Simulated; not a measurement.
Input

```yaml
crystal:
  lattice:
    - [9.4781800448, 0.0, 0.0]
    - [-4.7390900224, 8.2083447004, 0.0]
    - [0.0, 0.0, 5.6967280789]
  atoms:
    - { symbol: Cs, position: [0.0, 0.0, 0.0] }
    - { symbol: Cs, position: [0.3333333333, 0.6666666667, 0.5] }
    - { symbol: Cs, position: [0.6666666667, 0.3333333333, 0.5] }
hamiltonian:
  xc: rpbe
  pseudopotentials:
    kind: paw
    paw:
      Cs: "pseudopotentials/Cs.paw"
basis:
  ecutwfc: 420
  fft_grid_basis: typed
kpoints:
  mp_grid: { grid: [5, 5, 7], shift: [0, 0, 0] }
magnetization:
  spin_polarized: false
scf:
  occupations: { method: fermi_dirac, width: 0.1 }
  lower_state_search: "off"
output:
  stress: true
```

and its output:

```
Engine: dft, x86_64-unknown-linux-gnu
Pseudopotentials: kind: paw
Pseudopotential: Cs, paw, valence charge 9, recommended cutoff 420 eV (normal) 
Functional definition: RPBE
  parameter kappa = 0.804
  parameter beta = 0.06672455060314922
  exchange = rpbe_x(kappa = kappa, mu = beta*pi^2/3)
  correlation = pbe_c(beta = beta)
Crystal: 3 atoms, lattice volume = 443.206 Å³
Basis set: ecut = 420 eV, 8671 PW (Γ)
Bands: 18, of which v1, the nominal top of the filled ones, is band 14 counted from 1 (13 counted from 0)
Symmetry: 24 space group operations
Space group: P6/mmm (ITA 191), of the structure as read, at distance tolerance 7.6e-5 Å
k-points: 20 of 175
Non-local potential: Cs, projectors of the file, l = 0: 3, l = 1: 2, l = 2: 2, l = 3: 2
PAW form: soft (Blöchl's): semilocal exchange-correlation on the pseudo side does not see the compensation charge
PAW frozen core: Cs, regenerated for the run's functional, and the local potential with it (the file was generated under x = pbe(κ = 0.804, μ = 0.2195149727645171), c = pbe(β = 0.06672455060314922))
PAW one-centre angular grid: Cs, 194 points (default); XC on 64 Gauss nodes
Initial density: superposition of atomic densities (neutral atoms: chi_scale 0, normalization atom), corrected by the library's trained network
Initial wavefunctions: pseudopotential atomic-orbital guess
Functional: x = rpbe, c = pbe(β = 0.06672455060314922)
SCF iter   1: F=—  HF=-17041.285506 eV  |F-HF|=—  |Δ(HF+E_count)|=         —  Δρ=9.94e-4  dr2=4.69e-3  ethr=1.77e-3  ⟨swp⟩=6.7  Hψ=1957  notcnv=0
SCF iter   2: F=—  HF=-17041.289158 eV  |F-HF|=—  |Δ(HF+E_count)|=   3.65e-3  Δρ=5.95e-4  dr2=2.29e-3  ethr=1.74e-5  ⟨swp⟩=3.0  Hψ=840  notcnv=0
SCF iter   3: F=—  HF=-17041.291694 eV  |F-HF|=—  |Δ(HF+E_count)|=   2.54e-3  Δρ=1.15e-4  dr2=3.10e-4  ethr=8.46e-6  ⟨swp⟩=3.0  Hψ=689  notcnv=0
SCF iter   4: F=—  HF=-17041.291804 eV  |F-HF|=—  |Δ(HF+E_count)|=   1.10e-4  Δρ=5.93e-5  dr2=6.21e-5  ethr=1.15e-6  ⟨swp⟩=2.0  Hψ=402  notcnv=0
SCF iter   5: F=—  HF=-17041.291850 eV  |F-HF|=—  |Δ(HF+E_count)|=   4.64e-5  Δρ=1.43e-5  dr2=3.89e-6  ethr=2.30e-7  ⟨swp⟩=2.9  Hψ=661  notcnv=0
SCF iter   6: F=—  HF=-17041.291852 eV  |F-HF|=—  |Δ(HF+E_count)|=   1.58e-6  Δρ=6.85e-6  dr2=7.07e-7  ethr=1.44e-8  ⟨swp⟩=2.4  Hψ=651  notcnv=0
SCF iter   7: F=-17041.291852 eV  HF=-17041.291852 eV  |F-HF|=3.89e-9  |Δ(HF+E_count)|=   3.32e-7  Δρ=2.02e-6  dr2=9.58e-8  ethr=3.70e-10  ⟨swp⟩=3.6  Hψ=1631  notcnv=0
SCF 1 converged in 7 iterations: F = -17041.291852 eV  dr2 = 9.58e-8
SCF converged after 7 iterations
Free energy (F): -17041.291852 eV
Harris-Foulkes:  -17041.291852 eV  (|F-HF|=3.89e-9)
Internal energy: -17041.168257 eV  (E = F + TS)
E sigma→0 (E₀):  -17041.230055 eV
Entropy (-TS):   -0.123596 eV (-41.199 meV/atom)
Fermi energy:    1.403372 eV
--- Per-component energies (eV) ---
  E_band       = -303.756941
  E_kinetic    = 421.600364
  E_local      = -1319.568334  (includes V_loc(G=0)·N_el)
  E_nonlocal   = 88.789290
  E_hartree    = 469.367943
  E_xc         = -519.793828
  E_vxc        = -372.820725  (∫ρ·V_xc dr)
  E_paw        = -15227.002391  (= ΣΔE_a)
  E_vpaw       = -60.488728  (= ΣTr[D̂ρ^β])
  E_aug_tail   = -0.000004  (compensation charges beyond the density's cutoff)
  E_ewald      = -954.403199
  E_core_change = -0.158097  (= ΣΔE_core)
  E_smearing   = -0.123596  (= −TS)
  E_closure    = -0.000000  (closes the sum)
  Σ components = -17041.291852   (vs F -17041.291852, Δ=0.00e0)
--- Stress (GPa, compression-positive) ---
       -0.136598       0.000000       0.000000
        0.000000      -0.136598       0.000000
        0.000000       0.000000      -0.143860
  P = ⅓ Tr σ = -0.1390 GPa (-1.390 kbar)
```

Cost: the RPBE equation of state behind this (3 atoms in its input) took 3.2 s of wall time on 2 threads of Intel Xeon 6975P-C (Granite Rapids). The host was shared, so the time is rough. The program was a development build.
